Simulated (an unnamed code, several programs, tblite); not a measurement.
Energy against volume for LaP in the rocksalt structure, at fixed shape and fractional coordinates, computed by several methods (PBE and r2SCAN, where shown, with plane waves in the unnamed code); the cell shown is that of r2SCAN. The symmetry is Fm-3m (No. 225, cubic); a = 6.075 Å in the conventional setting, 28.02 Å³ an atom. Around La lie 6 P at 3.04 Å; around P lie 6 La at 3.04 Å. No spin polarisation and no zero-point or thermal motion. Energies count from each curve's lowest point; fits are third-order Birch-Murnaghan.

```cif
data_structure
_symmetry_space_group_name_H-M 'Fm-3m'
_symmetry_Int_Tables_number 225
_cell_length_a 6.0749
_cell_length_b 6.0749
_cell_length_c 6.0749
_cell_angle_alpha 90.000
_cell_angle_beta 90.000
_cell_angle_gamma 90.000
_cell_volume 224.19
loop_
_atom_site_label
_atom_site_type_symbol
_atom_site_symmetry_multiplicity
_atom_site_Wyckoff_symbol
_atom_site_fract_x
_atom_site_fract_y
_atom_site_fract_z
_atom_site_occupancy
La1 La 4 a 0.00000 0.00000 0.00000 1
P1 P 4 b 0.50000 0.00000 0.00000 1
```

light PBE (260 eV, its own mesh), on the shape of the cell shown:
```
V (Å³/atom)  E (meV/atom)
     25.782         44.38
     26.903         10.76
     28.024          0.00
     29.145         17.90
     30.266         53.33
     31.387         87.74
```
The points scatter about a smooth fit, as a low cutoff and a light mesh can make them, so no fit is quoted.

GFN1-xTB (tblite), on the shape of the cell shown, as a cluster of 64 atoms at the zone centre:

| V (Å³/atom) | E (meV/atom) |
| --- | --- |
| 24.661 | 203.05 |
| 26.342 | 116.51 |
| 28.024 | 55.60 |
| 29.705 | 17.81 |
| 31.387 | 0.00 |

The lowest point is an end point, so the minimum isn't bracketed.

r2SCAN, on the shape of its own relaxed cell:

| V (Å³/atom) | E (meV/atom) |
| --- | --- |
| 26.342 | 25.97 |
| 27.183 | 6.18 |
| 28.024 | 0.00 |
| 28.864 | 5.75 |
| 29.705 | 21.87 |

V₀ = 28.02 Å³ an atom and B₀ = 76 GPa.

GFN2-xTB (tblite), on the shape of the cell shown, as a cluster of 64 atoms at the zone centre:
```csv
V (Å³/atom),E (meV/atom)
24.661,342.01
26.342,240.65
28.024,169.74
29.705,81.64
31.387,0.00
```
The lowest point is an end point, so the minimum isn't bracketed.

Question: PBE, on the shape of its own relaxed cell, gives
```tsv
V (Å³/atom)	E (meV/atom)
26.077	25.19
26.909	5.93
27.741	0.00
28.573	5.46
29.405	20.54
```
What equilibrium volume and bulk modulus follow?

Answer: V₀ = 27.74 Å³ an atom and B₀ = 73 GPa.

Wall time of the runs, where recorded: PBE single point in the unnamed code (11 runs, 2 atoms), 0.6 to 1.1 s each on 2 threads; r2SCAN single point in the unnamed code (5 runs, 2 atoms), 2.9 to 3 s each on 2 threads. They ran on Arm Neoverse N1. The times give a sense of scale, and aren't a controlled comparison. The hosts were shared, and the unnamed code was a development build.
